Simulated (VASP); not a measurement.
**VASP 6.6.1, r²SCAN single-point calculation, GeSe (strained rocksalt)**

INCAR

```
NBANDS = 17
NSW = 0
ENCUT = 520
ISIF = 2
PREC = Accurate
LREAL = .FALSE.
EDIFF = 1E-7
LCHARG = .FALSE.
ALGO = Normal
IBRION = -1
LASPH = .TRUE.
ISMEAR = -1
METAGGA = R2SCAN
NELM = 120
SIGMA = 0.02
LWAVE = .FALSE.
```

KPOINTS

```
KPOINTS created by Atomic Simulation Environment
0
Gamma
8 8 8
0 0 0
```

KPOINTS_OPT

```
special points
7
Reciprocal
0.0000000000 0.0000000000 0.0000000000 1
0.5000000000 0.0000000000 0.5000000000 1
0.6250000000 0.2500000000 0.6250000000 1
0.3750000000 0.3750000000 0.7500000000 1
0.5000000000 0.5000000000 0.5000000000 1
0.5000000000 0.2500000000 0.7500000000 1
-0.0260420000 -0.0187170000 0.4890950000 1
```

POSCAR

```
Ge Se
 1.0000000000000000
     0.0000000000000000    2.7546727541000000    2.7546727541000000
     2.7546727541000000    0.0000000000000000    2.7546727541000000
     2.7546727541000000    2.7546727541000000    0.0000000000000000
 Ge  Se
   1   1
Cartesian
  0.0000000000000000  0.0000000000000000  0.0000000000000000
  2.7546727541000000  2.7546727541000000  2.7546727541000000
```

VASP ran with the recommended PBE PAW datasets (20 valence electrons in the cell).

Command

```
mpirun -np 1 vasp_std
```

OSZICAR

```
N       E                     dE             d eps       ncg     rms          rms(c)
DAV:   1     0.100506490671E+03    0.10051E+03   -0.10553E+04  1096   0.255E+03
DAV:   2    -0.161693558056E+02   -0.11668E+03   -0.11193E+03  1034   0.496E+02
DAV:   3    -0.306586180258E+02   -0.14489E+02   -0.14373E+02  1190   0.104E+02
DAV:   4    -0.310376623793E+02   -0.37904E+00   -0.37871E+00  1132   0.166E+01
DAV:   5    -0.310422290594E+02   -0.45667E-02   -0.45664E-02  1227   0.219E+00    0.381E+00
DAV:   6    -0.284202531947E+02    0.26220E+01   -0.46783E-01  1209   0.893E+00    0.264E+00
DAV:   7    -0.284238736819E+02   -0.36205E-02   -0.81155E-02  1297   0.269E+00    0.933E-01
DAV:   8    -0.284266320098E+02   -0.27583E-02   -0.44407E-03  1280   0.681E-01    0.242E-01
DAV:   9    -0.284270995957E+02   -0.46759E-03   -0.50163E-04  1168   0.172E-01    0.811E-02
DAV:  10    -0.284270961964E+02    0.33994E-05   -0.90624E-05  1380   0.171E-01    0.188E-02
DAV:  11    -0.284270998686E+02   -0.36722E-05   -0.11371E-05  1213   0.438E-02    0.116E-02
DAV:  12    -0.284271001891E+02   -0.32047E-06   -0.44283E-06  1323   0.375E-02    0.742E-04
DAV:  13    -0.284271001749E+02    0.14196E-07   -0.19933E-07   919   0.408E-03
   1 F= -.28427100E+02 E0= -.28427093E+02  d E =-.144501E-04
       N       E                     dE             ncg
DAV:   1     0.279700490876E+03   -0.48900E+04      247
DAV:   2    -0.527635912594E+03   -0.80734E+03      270
DAV:   3    -0.621033289913E+03   -0.93397E+02      280
DAV:   4    -0.623242895654E+03   -0.22096E+01      305
DAV:   5    -0.623270518130E+03   -0.27622E-01      283
DAV:   6    -0.623271221511E+03   -0.70338E-03      294
DAV:   7    -0.623271246968E+03   -0.25457E-04      314
DAV:   8    -0.623271248045E+03   -0.10767E-05      291
DAV:   9    -0.623271248086E+03   -0.41049E-07      226
```

From OUTCAR

```
k-points           NKPTS =     29   k-points in BZ     NKDIM =     29   number of bands    NBANDS=     17

   NELECT =      20.0000    total number of electrons

   dimension x,y,z NGX =    30 NGY =   30 NGZ =   30
   dimension x,y,z NGXF=    60 NGYF=   60 NGZF=   60

  energy-cutoff  :      520.00
  volume of cell :       41.81
      direct lattice vectors                 reciprocal lattice vectors
     0.000000000  2.754672754  2.754672754    -0.181509763  0.181509763  0.181509763
     2.754672754  0.000000000  2.754672754     0.181509763 -0.181509763  0.181509763
     2.754672754  2.754672754  0.000000000     0.181509763  0.181509763 -0.181509763

 k-points in reciprocal lattice and weights: KPOINTS created by Atomic Simulation Env
   0.00000000  0.00000000  0.00000000       0.002
   0.12500000  0.00000000  0.00000000       0.016
   0.25000000  0.00000000  0.00000000       0.016
   0.37500000  0.00000000  0.00000000       0.016
   0.50000000  0.00000000  0.00000000       0.008
   0.12500000  0.12500000  0.00000000       0.012
   0.25000000  0.12500000  0.00000000       0.047
   0.37500000  0.12500000  0.00000000       0.047
   ...

 E-fermi :   6.1500

 k-point     1 :       0.0000    0.0000    0.0000
  band No.  band energies     occupation
      1     -20.1508      2.00000
      2     -20.1508      2.00000
      3     -20.1415      2.00000
      4     -20.1415      2.00000
      5     -20.1415      2.00000
      6     -10.3306      2.00000
      7       0.5719      2.00000
      8       3.0508      2.00000
      9       3.0509      2.00000
     10       3.0509      2.00000
     11      10.2807      0.00000
     12      10.2808      0.00000
     13      10.2808      0.00000
     14      12.0891      0.00000
     15      12.0891      0.00000
     16      12.0891      0.00000
     17      14.5745      0.00000

 k-point     2 :       0.1250    0.0000    0.0000
  band No.  band energies     occupation
      1     -20.1512      2.00000
      2     -20.1512      2.00000
      3     -20.1414      2.00000
      4     -20.1408      2.00000
      5     -20.1408      2.00000
      6     -10.1546      2.00000
      7      -0.4989      2.00000
      8       3.0630      2.00000
      9       3.0631      2.00000
     10       3.8266      2.00000
     11       9.3349      0.00000
     12       9.3349      0.00000
     13       9.4971      0.00000
     14      12.1518      0.00000
     15      12.5434      0.00000
     16      12.5434      0.00000
     17      15.9353      0.00000

 k-point     3 :       0.2500    0.0000    0.0000
  band No.  band energies     occupation
      1     -20.1526      2.00000
      2     -20.1526      2.00000
      3     -20.1409      2.00000
      4     -20.1388      2.00000
      5     -20.1388      2.00000
      6      -9.6578      2.00000
      7      -2.2670      2.00000
      8       3.1250      2.00000
      9       3.1251      2.00000
     10       4.7923      2.00000
     11       7.8766      0.00000
     12       7.8766      0.00000
     13       8.1816      0.00000
     14      12.7867      0.00000
     15      13.7969      0.00000
     16      13.7970      0.00000
     17      18.7032      0.00000

 k-point     4 :       0.3750    0.0000    0.0000
  band No.  band energies     occupation
      1     -20.1542      2.00000
      2     -20.1541      2.00000
      3     -20.1405      2.00000
      4     -20.1366      2.00000
      5     -20.1366      2.00000
      6      -8.9850      2.00000
      7      -3.8254      2.00000
      8       3.2507      2.00000
      9       3.2507      2.00000
     10       5.4747      2.00000
     11       6.7746      0.00000
     12       6.7747      0.00000
     13       7.0333      0.00000
     14      14.3576      0.00000
     15      15.7440      0.00000
     16      15.7440      0.00000
     17      19.3317      0.00000

 k-point     5 :       0.5000    0.0000    0.0000
  band No.  band energies     occupation
      1     -20.1549      2.00000
      2     -20.1548      2.00000
      3     -20.1404      2.00000
      4     -20.1356      2.00000
      5     -20.1356      2.00000
      6      -8.5985      2.00000
      7      -4.5234      2.00000
      8       3.3320      2.00000
      9       3.3320      2.00000
     10       6.0366      1.99314
     11       6.2639      0.00669
     12       6.3509      0.00009
     13       6.3510      0.00009
     14      16.0873      0.00000
     15      17.5053      0.00000
     16      17.9028      0.00000
     17      17.9028      0.00000

 k-point     6 :       0.1250    0.1250    0.0000
  band No.  band energies     occupation
      1     -20.1526      2.00000
      2     -20.1502      2.00000
      3     -20.1420      2.00000
      4     -20.1402      2.00000
      5     -20.1402      2.00000
      6     -10.0967      2.00000
      7      -0.5596      2.00000
      8       2.6604      2.00000
      9       2.6604      2.00000
     10       4.5621      2.00000
     11       7.7633      0.00000
     12      10.3381      0.00000
     13      10.3381      0.00000
     14      11.1328      0.00000
     15      13.2804      0.00000
     16      13.2805      0.00000
     17      14.8305      0.00000

 k-point     7 :       0.2500    0.1250    0.0000
  band No.  band energies     occupation
      1     -20.1546      2.00000
      2     -20.1504      2.00000
      3     -20.1420      2.00000
      4     -20.1388      2.00000
      5     -20.1384      2.00000
      6      -9.7086      2.00000
      7      -1.7712      2.00000
      8       2.4150      2.00000
      9       2.5943      2.00000
     10       4.8345      2.00000
     11       7.0206      0.00000
     12       9.6192      0.00000
     13       9.7297      0.00000
     14      11.1507      0.00000
     15      14.3876      0.00000
     16      14.5790      0.00000
     17      16.4625      0.00000

 k-point     8 :       0.3750    0.1250    0.0000
  band No.  band energies     occupation
      1     -20.1562      2.00000
      2     -20.1519      2.00000
      3     -20.1410      2.00000
      4     -20.1373      2.00000
      5     -20.1362      2.00000
      6      -9.0872      2.00000
      7      -3.2664      2.00000
      8       2.4299      2.00000
      9       2.5700      2.00000
     10       4.2672      2.00000
     11       7.3543      0.00000
     12       8.3506      0.00000
     13       8.8605      0.00000
     14      12.1757      0.00000
     15      15.9773      0.00000
     16      16.4897      0.00000
     17      19.0896      0.00000

 k-point     9 :       0.5000    0.1250    0.0000
  band No.  band energies     occupation
      1     -20.1565      2.00000
      2     -20.1535      2.00000
      3     -20.1400      2.00000
      4     -20.1364      2.00000
      5     -20.1352      2.00000
      6      -8.5563      2.00000
      7      -4.2627      2.00000
      8       2.1603      2.00000
      9       2.7293      2.00000
     10       4.3482      2.00000
     11       7.2939      0.00000
     12       7.3255      0.00000
     13       8.6463      0.00000
     14      14.1118      0.00000
     15      16.9283      0.00000
     16      17.9840      0.00000
     17      18.2539      0.00000

 k-point    10 :      -0.3750    0.1250    0.0000
  band No.  band energies     occupation
      1     -20.1552      2.00000
      2     -20.1543      2.00000
      3     -20.1399      2.00000
      4     -20.1363      2.00000
      5     -20.1361      2.00000
      6      -8.6859      2.00000
      7      -4.0586      2.00000
      8       1.7770      2.00000
      9       3.2147      2.00000
     10       5.0162      2.00000
     11       6.6785      0.00000
     12       6.8042      0.00000
     13       9.2292      0.00000
     14      14.3931      0.00000
     15      15.5863      0.00000
     16      16.9330      0.00000
     17      18.8566      0.00000

 k-point    11 :      -0.2500    0.1250    0.0000
  band No.  band energies     occupation
      1     -20.1538      2.00000
      2     -20.1531      2.00000
      3     -20.1405      2.00000
      4     -20.1382      2.00000
      5     -20.1373      2.00000
      6      -9.3077      2.00000
      7      -2.8661      2.00000
      8       1.7582      2.00000
      9       3.5555      2.00000
     10       5.5947      2.00000
     11       6.6494      0.00000
     12       6.7901      0.00000
     13       9.9588      0.00000
     14      12.8523      0.00000
     15      13.7341      0.00000
     16      16.4497      0.00000
     17      17.4638      0.00000

 ...

  Total        1.0807228      1.0807228      1.0807228      0.0000000      0.0000000      0.0000000
  in kB       41.4175922     41.4175922     41.4175922      0.0000000      0.0000000      0.0000000
  external PRESSURE =      41.4175922 kB  Pullay stress =       0.0000000 kB

 POSITION                                       TOTAL-FORCE (eV/Angst)
 -----------------------------------------------------------------------------------
      0.00000      0.00000      0.00000         0.000000     -0.000000      0.000000
      2.75467      2.75467      2.75467        -0.000000      0.000000     -0.000000
 -----------------------------------------------------------------------------------
    total drift:                               -0.000000      0.000000      0.000000

  FREE ENERGIE OF THE ION-ELECTRON SYSTEM (eV)
  ---------------------------------------------------
  free  energy   TOTEN  =       -28.4271001749 eV

  energy  without entropy=      -28.4270857248  energy(sigma->0) =      -28.42709295
```

* gap between bands v and c: 0.05 eV
* least direct gap: 0.17 eV
* pressure: 4.1 GPa

Band v is the last that the valence electrons fill when counted band by band, and c is the next.

The run took about 76 s on one core of a shared host (Intel Xeon Platinum 8488C) and held 0.18 GiB at most.
